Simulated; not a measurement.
Method: r²SCAN, scalar-relativistic; collinear spin; PAW, 500 eV, 10×10×10 k-mesh, Gaussian smearing of 0.05 eV; PAW files: the program's generated set soft_2.

A crystal of composition XCo, relaxed at this level of theory, gives this pattern between 10° and 80°.

Cu Kα1 powder pattern (kinematic, no thermal factors).
2θ (°) (relative intensity): 28.12 (29), 40.18 (100), 49.76 (9), 58.13 (17), 65.80 (12), 73.02 (34)

Task: Which lattice and cell does the pattern come from?

Result: Cubic, space group Pm-3m (No. 221), a = 3.171 Å, b = 3.171 Å, c = 3.171 Å, α = 90.00°, β = 90.00°, γ = 90.00°. The line positions fix the lattice at most, not the space group, and lines under 1 % of the strongest aren't listed; this is the group of the computed cell.

The calculation on XCo, where X is one element, gave:

```
Band gap                                              : zero (metallic)
Density of states at the Fermi level                  : 0.36 states/(eV·atom)
Magnetic state                                        : ferromagnetic
Site spin moments                                     : X -0.19; Co 1.44 μB
Spin moment of the cell                               : 0.96 μB
Bader charges                                         : X 1.38; Co -1.38 e
f electrons (orthogonalised atomic orbitals)          : X 14.00
Formation energy from the elements (0 K, uncorrected) : -0.42 eV/atom
Bulk modulus (Birch–Murnaghan)                        : 149 GPa
```

Sites: X on 1a, Co on 1b.

Task: Which element is X?
A. Yb
B. W
C. Hf
D. Ta

Result: C. X is Hf, so the compound is HfCo.

The start was a prototype's sites filled with these elements; the Crystallography Open Database holds the compound in this structure.

No spin–orbit coupling, a notable omission for heavy elements. The run wasn't fully tested for a lower electronic state. Site moments are of spin, integrated over atomic spheres.

Timing: 6 of the runs behind this (inputs of 2 atoms) took 11 to 22 s of wall time each (median 12 s), on 2 threads of Arm Neoverse V2. Launch command: `dft run input.yaml --threads 2 --pin off --max-ram 2662MiB --backend cpu --events-out ev --progress --plain --runs-dir out`. The hosts were shared with other jobs. The program was a development build.
